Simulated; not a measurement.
Theory: DFT PBE, scalar-relativistic, plane waves, PAW. Settings: cutoff 420 eV, Γ-centred meshes spaced at most about 0.3 Å⁻¹, and about 0.25 Å⁻¹ or finer for metals (2π included), Gaussian smearing. No spin polarisation.

All energies are static (0 K, no zero-point motion).

Two relaxed structures of Cd3S2:

A.

```
Cd S
1.0
     5.12454    0.00000    0.00000
     0.00000    5.12454    0.00000
     0.00000    0.00000    5.12454
Cd S
3 2
Cartesian
  0.0000 2.5623 2.5623
  2.5623 0.0000 2.5623
  2.5623 2.5623 0.0000
  0.0000 0.0000 0.0000
  2.5623 2.5623 2.5623
```

B.

```
Cd S
1.0
     5.63108    0.00000    0.00000
    -2.81554    4.87666    0.00000
     0.00000    0.00000    5.21480
Cd S
3 2
Direct
  0.50000 0.00000 0.00000
  0.00000 0.50000 0.00000
  0.50000 0.50000 0.00000
  0.00000 0.00000 0.29952
  0.00000 0.00000 0.70048
```

Question: Which form is favoured at zero pressure, and by what margin per atom?

Answer: B is lower, by 189 meV/atom. A has space group Pm-3m (No. 221), 26.9 Å³/atom and no gap on its mesh; B has space group P6/mmm (No. 191), 28.6 Å³/atom and no gap. Counting S atoms around Cd (those within 1.25 times the shortest such distance or 1.15 times the sum of covalent radii; the shortest distance is added where it is long for a bond), A has Cd 2 and B has Cd 4 from 3.2 Å. B holds S–S pairs (shortest 2.09 Å); in A the shortest S–S distance is 4.44 Å. The lower one is the more open, so pressure narrows the difference. Even the lower one lies +0.03 eV/atom against the reference forms of the elements (uncorrected), so neither is stable at this level. Both come from invented guesses. The lowest form computed isn't among them: it has space group P-3m1 (No. 164), 32.1 Å³/atom and lies 0.34 eV/atom below the best shown.

Cells relaxed within their symmetry can be saddle points. Some candidate types were left out of the draw beforehand, so a known form may be missing.
